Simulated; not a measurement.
Input, command and steps of a relaxation.

```yaml
crystal:
  lattice:
    - [4.8084685043, 0.0, 0.0]
    - [0.0, 2.9006217802, 0.0]
    - [0.0, 0.0, 5.4081558311]
  atoms:
    - { symbol: B, position: [0.995, 0.75, 0.2] }
    - { symbol: B, position: [0.005, 0.25, 0.8] }
    - { symbol: B, position: [0.505, 0.25, 0.7] }
    - { symbol: B, position: [0.495, 0.75, 0.3] }
    - { symbol: Pt, position: [0.81, 0.75, 0.57] }
    - { symbol: Pt, position: [0.19, 0.25, 0.43] }
    - { symbol: Pt, position: [0.69, 0.25, 0.07] }
    - { symbol: Pt, position: [0.31, 0.75, 0.93] }
basis:
  ecutwfc: 420
kpoints:
  mp_grid: { grid: [4, 6, 4] }
hamiltonian:
  xc: pbe
scf:
  occupations: { method: gaussian, width: 0.1 }
  lower_state_search: "off"
output:
  forces: true
  stress: true
  eigenvalues: true
relax:
  adjacent_minimum: "off"
  f_tol: 0.04
  max_steps: 70
  cell: { stress_tol: 0.4 }
```

```bash
dft run input.yaml --threads 1 --pin off --max-ram 2560MiB --backend cpu --events-out ev --progress --plain --runs-dir out
```

Level of theory: DFT PBE, scalar-relativistic, plane waves, PAW.

Of 19 frames 10 are shown, positions in Å and forces in eV/Å; the SCF threshold varies from step to step. Steps run on the plane waves of an earlier cell, with a Pulay correction in the pressure. The basis is chosen afresh for the last frame, the zero of the energies, and at times for earlier ones too; energy and pressure step there, also at an unchanged geometry. Here that happened at step 15 (-25 meV/atom, 2.8 GPa); the frames before carry an error of that size.

```xyz
8
Lattice="4.8085 0.0000 0.0000 0.0000 2.9006 0.0000 0.0000 0.0000 5.4082" Properties=species:S:1:pos:R:3:forces:R:3 pbc="T T T" step=1 free_energy_over_end_meV_per_atom=904.03 pressure_GPa=85.24
B     4.7844    2.1755    1.0816   -0.7431    0.0000   -0.5042
B     0.0240    0.7252    4.3265    0.7431    0.0000    0.5042
B     2.4283    0.7252    3.7857    0.7431    0.0000   -0.5042
B     2.3802    2.1755    1.6224   -0.7431    0.0000    0.5042
Pt    3.8949    2.1755    3.0826   -5.2708    0.0000    2.2607
Pt    0.9136    0.7252    2.3255    5.2708    0.0000   -2.2607
Pt    3.3178    0.7252    0.3786    5.2708    0.0000    2.2607
Pt    1.4906    2.1755    5.0296   -5.2708    0.0000   -2.2607
8
Lattice="5.0694 0.0000 0.0000 0.0000 3.1728 0.0000 0.0000 0.0000 5.5433" Properties=species:S:1:pos:R:3:forces:R:3 pbc="T T T" step=3 free_energy_over_end_meV_per_atom=282.28 pressure_GPa=7.47
B     5.0198    2.3796    1.1288   -0.3554    0.0000   -0.0600
B     0.0496    0.7932    4.4145    0.3554    0.0000    0.0600
B     2.5843    0.7932    3.9005    0.3554    0.0000   -0.0600
B     2.4851    2.3796    1.6428   -0.3554    0.0000    0.0600
Pt    4.0091    2.3796    3.2328   -0.7595    0.0000    0.2688
Pt    1.0603    0.7932    2.3105    0.7595    0.0000   -0.2688
Pt    3.5951    0.7932    0.4612    0.7595    0.0000    0.2688
Pt    1.4744    2.3796    5.0821   -0.7595    0.0000   -0.2688
8
Lattice="5.0102 0.0000 0.0000 0.0000 3.3498 0.0000 0.0000 0.0000 5.4807" Properties=species:S:1:pos:R:3:forces:R:3 pbc="T T T" step=5 free_energy_over_end_meV_per_atom=245.67 pressure_GPa=-0.13
B     4.8545    2.5123    1.1078   -0.0816    0.0000    0.0077
B     0.1558    0.8374    4.3728    0.0816    0.0000   -0.0077
B     2.6609    0.8374    3.8481    0.0816    0.0000    0.0077
B     2.3493    2.5123    1.6325   -0.0816    0.0000   -0.0077
Pt    3.9177    2.5123    3.1787   -0.1800    0.0000   -0.0686
Pt    1.0925    0.8374    2.3019    0.1800    0.0000    0.0686
Pt    3.5977    0.8374    0.4384    0.1800    0.0000   -0.0686
Pt    1.4126    2.5123    5.0423   -0.1800    0.0000    0.0686
8
Lattice="5.3896 0.0000 0.0000 0.0000 3.4014 0.0000 0.0000 0.0000 5.2308" Properties=species:S:1:pos:R:3:forces:R:3 pbc="T T T" step=7 free_energy_over_end_meV_per_atom=176.57 pressure_GPa=0.81
B     4.9830    2.5510    0.8326    0.4006    0.0000   -0.4820
B     0.4066    0.8503    4.3982   -0.4006    0.0000    0.4820
B     3.1014    0.8503    3.4480   -0.4006    0.0000   -0.4820
B     2.2882    2.5510    1.7828    0.4006    0.0000    0.4820
Pt    4.1950    2.5510    2.7878    0.2295    0.0000   -0.4315
Pt    1.1946    0.8503    2.4430   -0.2295    0.0000    0.4315
Pt    3.8894    0.8503    0.1724   -0.2295    0.0000   -0.4315
Pt    1.5002    2.5510    5.0584    0.2295    0.0000    0.4315
8
Lattice="5.7775 0.0000 0.0000 0.0000 3.2235 0.0000 0.0000 0.0000 5.2387" Properties=species:S:1:pos:R:3:forces:R:3 pbc="T T T" step=9 free_energy_over_end_meV_per_atom=47.76 pressure_GPa=-5.20
B     5.3747    2.4177    0.4940   -0.0868    0.0000   -0.1539
B     0.4028    0.8059    4.7447    0.0868    0.0000    0.1539
B     3.2915    0.8059    3.1133    0.0868    0.0000   -0.1539
B     2.4860    2.4177    2.1253   -0.0868    0.0000    0.1539
Pt    4.5821    2.4177    2.4967    0.4395    0.0000   -0.0921
Pt    1.1954    0.8059    2.7420   -0.4395    0.0000    0.0921
Pt    4.0841    0.8059   -0.1227   -0.4395    0.0000   -0.0921
Pt    1.6934    2.4177    5.3613    0.4395    0.0000    0.0921
8
Lattice="5.7188 0.0000 0.0000 0.0000 3.1564 0.0000 0.0000 0.0000 5.2131" Properties=species:S:1:pos:R:3:forces:R:3 pbc="T T T" step=11 free_energy_over_end_meV_per_atom=35.40 pressure_GPa=2.01
B     5.3490    2.3673    0.4399   -0.3547    0.0000    0.0813
B     0.3699    0.7891    4.7732    0.3547    0.0000   -0.0813
B     3.2293    0.7891    3.0465    0.3547    0.0000    0.0813
B     2.4895    2.3673    2.1666   -0.3547    0.0000   -0.0813
Pt    4.5808    2.3673    2.4547    0.2354    0.0000   -0.0456
Pt    1.1380    0.7891    2.7584   -0.2354    0.0000    0.0456
Pt    3.9975    0.7891   -0.1519   -0.2354    0.0000   -0.0456
Pt    1.7214    2.3673    5.3650    0.2354    0.0000    0.0456
8
Lattice="5.7954 0.0000 0.0000 0.0000 3.1450 0.0000 0.0000 0.0000 5.1487" Properties=species:S:1:pos:R:3:forces:R:3 pbc="T T T" step=13 free_energy_over_end_meV_per_atom=30.64 pressure_GPa=0.40
B     5.4112    2.3587    0.4218   -0.0050    0.0000    0.0061
B     0.3842    0.7862    4.7269    0.0050    0.0000   -0.0061
B     3.2819    0.7862    2.9961    0.0050    0.0000    0.0061
B     2.5135    2.3587    2.1525   -0.0050    0.0000   -0.0061
Pt    4.6509    2.3587    2.4168    0.0629    0.0000    0.0558
Pt    1.1445    0.7862    2.7319   -0.0629    0.0000   -0.0558
Pt    4.0422    0.7862   -0.1575   -0.0629    0.0000    0.0558
Pt    1.7532    2.3587    5.3062    0.0629    0.0000   -0.0558
8
Lattice="5.8022 0.0000 0.0000 0.0000 3.1405 0.0000 0.0000 0.0000 5.1458" Properties=species:S:1:pos:R:3:forces:R:3 pbc="T T T" step=15 free_energy_over_end_meV_per_atom=5.69 pressure_GPa=2.78
B     5.4218    2.3554    0.4274    0.0149    0.0000    0.0010
B     0.3804    0.7851    4.7184   -0.0149    0.0000   -0.0010
B     3.2815    0.7851    3.0003   -0.0149    0.0000    0.0010
B     2.5207    2.3554    2.1455    0.0149    0.0000   -0.0010
Pt    4.6586    2.3554    2.4265   -0.0220    0.0000   -0.0185
Pt    1.1436    0.7851    2.7194    0.0220    0.0000    0.0185
Pt    4.0447    0.7851   -0.1465    0.0220    0.0000   -0.0185
Pt    1.7575    2.3554    5.2923   -0.0220    0.0000    0.0185
8
Lattice="5.9334 0.0000 0.0000 0.0000 3.1069 0.0000 0.0000 0.0000 5.1294" Properties=species:S:1:pos:R:3:forces:R:3 pbc="T T T" step=17 free_energy_over_end_meV_per_atom=0.53 pressure_GPa=-0.83
B     5.5616    2.3301    0.4309   -0.0001    0.0000   -0.0447
B     0.3718    0.7767    4.6986    0.0001    0.0000    0.0447
B     3.3385    0.7767    2.9956    0.0001    0.0000   -0.0447
B     2.5949    2.3301    2.1338   -0.0001    0.0000    0.0447
Pt    4.7618    2.3301    2.4144   -0.0395    0.0000    0.0470
Pt    1.1715    0.7767    2.7150    0.0395    0.0000   -0.0470
Pt    4.1382    0.7767   -0.1503    0.0395    0.0000    0.0470
Pt    1.7952    2.3301    5.2798   -0.0395    0.0000   -0.0470
8
Lattice="5.9398 0.0000 0.0000 0.0000 3.0904 0.0000 0.0000 0.0000 5.1236" Properties=species:S:1:pos:R:3:forces:R:3 pbc="T T T" step=19 free_energy_over_end_meV_per_atom=0.00 pressure_GPa=0.11
B     5.5707    2.3178    0.4320    0.0025    0.0000   -0.0252
B     0.3691    0.7726    4.6916   -0.0025    0.0000    0.0252
B     3.3391    0.7726    2.9938   -0.0025    0.0000   -0.0252
B     2.6008    2.3178    2.1298    0.0025    0.0000    0.0252
Pt    4.7677    2.3178    2.4162   -0.0239    0.0000    0.0129
Pt    1.1721    0.7726    2.7073    0.0239    0.0000   -0.0129
Pt    4.1420    0.7726   -0.1456    0.0239    0.0000    0.0129
Pt    1.7978    2.3178    5.2691   -0.0239    0.0000   -0.0129
```

The start puts this composition into another compound's structure type, which needn't suit it. At the end the space group is Pnma (tolerance 0.05 Å).

It took 2.3 min on 1 thread of Intel(R) Xeon(R) Platinum 8488C (Sapphire Rapids), on a shared host, peak memory 0.48 GiB.

The k mesh is coarse. Spin–orbit coupling is left out, which can shift energies with elements as heavy as these.